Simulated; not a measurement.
Al3Ga2As5 and its competing phases

The calculation used DFT PBE, scalar-relativistic, plane waves, PAW. All cells share a 420 eV cutoff and Γ-centred k meshes spaced at most about 0.3 Å⁻¹ (2π included). No spin polarisation.

Energies over the elements count from the elements' standard structures at the same level, with no fitted energy shifts.

All energies are static (0 K, no zero-point motion). The reference form of As is held partly by dispersion forces, which this level lacks.

The competitors are the elements and 7 reference phases of this chemical system (from databases or known types: Al3Ga, Al3GaAs4, AlAs, AlGa3, AlGaAs2, Ga3As, GaAs), relaxed at the same level; other known phases may be missing.

The candidate was reached from: Al and Ga ordered on zinc blende sites.

```yaml
crystal:
  lattice:
    - [-2.02811, 10.14163, 2.86677]
    - [2.02811, -10.14163, 2.86677]
    - [2.02811, 10.14163, -2.86677]
  atoms:
    - { symbol: Al, position: [0.00013, 0.00013, 0.00000] }
    - { symbol: Al, position: [0.79972, 0.99983, 0.79988] }
    - { symbol: Al, position: [0.19995, 0.99983, 0.20011] }
    - { symbol: Ga, position: [0.60006, 0.00006, 0.59999] }
    - { symbol: Ga, position: [0.40007, 0.00006, 0.40001] }
    - { symbol: As, position: [0.34848, 0.24840, 0.10007] }
    - { symbol: As, position: [0.75147, 0.25147, 0.50000] }
    - { symbol: As, position: [0.14833, 0.24840, 0.89993] }
    - { symbol: As, position: [0.55065, 0.25090, 0.29975] }
    - { symbol: As, position: [0.95114, 0.25090, 0.70025] }
```

Problem. Where does it stand against these competitors?

Solution. Too close to call. Its formation energy is -0.430 eV/atom. The lowest competing mixture at this composition is this:

| phase | space group | source | share of atoms | ΔE_f (eV/atom) |
| --- | --- | --- | --- | --- |
| AlAs | F-43m (No. 216) | COD | 0.6000 | -0.487 |
| GaAs | F-43m (No. 216) | COD | 0.4000 | -0.352 |

The mixture lies at -0.433 eV/atom, and the candidate lies level with it within the noise. The candidate matches no cell in the subsets of the Crystallography Open Database and the Materials Project at hand.
